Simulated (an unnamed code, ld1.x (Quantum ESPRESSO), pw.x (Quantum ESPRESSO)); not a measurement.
# From atom to crystal: TM potential for Zr (Z = 40)

Zr, norm-conserving Troullier–Martins (Kleinman–Bylander form), made with ld1.x (Quantum ESPRESSO) 7.5 (PBE, scalar-relativistic). Core [Kr], reference 4d2 5s2 5p0. Waves: 5s (bound): rc 2.65 bohr; 5p (bound, empty): rc 4.20 bohr; 4d (bound): rc 1.80 bohr. Local part: all-electron potential smoothed inside 3.85 bohr (lloc = -1). Core correction: Bessel-smoothed model core inside 1.45 bohr.

Atomic tests: cutoffs needed: 30 Ry and 40 Ry (the cutoffs (Ry, on a coarse ladder) from which the occupation-weighted sum of valence levels, in a spherical-Bessel basis at the reference potential, stays within 10 and 1 mRy of its value at 400 Ry); ghost test: no extra level below or beside the all-electron valence levels (s, p, d, f tested) (spherical-Bessel basis up to 400 Ry, 20 bohr box); configuration tests: 1 of 7 tests not solved or not reliable.

Crystal test: fcc Zr in pw.x 7.5, no spin, 13³ k-points, Fermi–Dirac smearing 0.01 Ry, cutoffs 50/200 Ry. The reference is all-electron LAPW (unnamed code) with the same functional, mesh and smearing; V0 and B0 come from Birch–Murnaghan fits to the pressures at five volumes. Errors are pseudo minus all-electron; Δ is the rms difference of the E(V) curves that follow from these fits, minima aligned, over ±6 % about the mean V0. Mesh and smearing are coarse, so the numbers serve the comparison and aren't converged zero-temperature values; the lattice is a test structure that the element need not adopt.

All-electron: a0 = 4.534 Å (V0 = 23.31 Å³/atom), B0 = 89.0 GPa.

**Question.** How far does the potential miss the all-electron equation of state?

**Answer.** mean pressure error (GPa): +3.61; a0 (Å): 4.588; a0 error (%): +1.18; B0 error (%): +5.0; Δ (meV/atom): 16.9. The largest radius (4.20 bohr) exceeds half the bond length (3.03 bohr), so the spheres overlap, which is one possible source of error among others. This is a poor potential for the solid. Atomic configuration tests: 1 of 7 tests not solved or not reliable. The logarithmic derivative shows an extra or strongly shifted pseudo pole above the reference energy (s near 1.45 Ry).

| V (Å³/atom) | P all-electron (GPa) | P pseudo (GPa) |
| --- | --- | --- |
| 22.068 | 5.32 | 9.82 |
| 22.648 | 2.68 | 6.68 |
| 23.229 | 0.31 | 3.87 |
| 23.810 | -1.83 | 1.34 |
| 24.390 | -3.75 | -0.93 |

**Question.** At the middle volume, how do free energy and pressure move when the wave cutoff is lowered (ecutrho kept at four times it)?

**Answer.**

```tsv
cutoff (Ry)	shift of F (meV/atom)	shift of P (GPa)
22	+530.0	-11.23
30	+78.1	-2.64
40	+3.5	-0.23
```

The run at the middle volume (84 k-points, 6 iterations) took about 7.7 s on one core of a shared host (Neoverse-V1, 32 threads, 247 GiB, load 41).
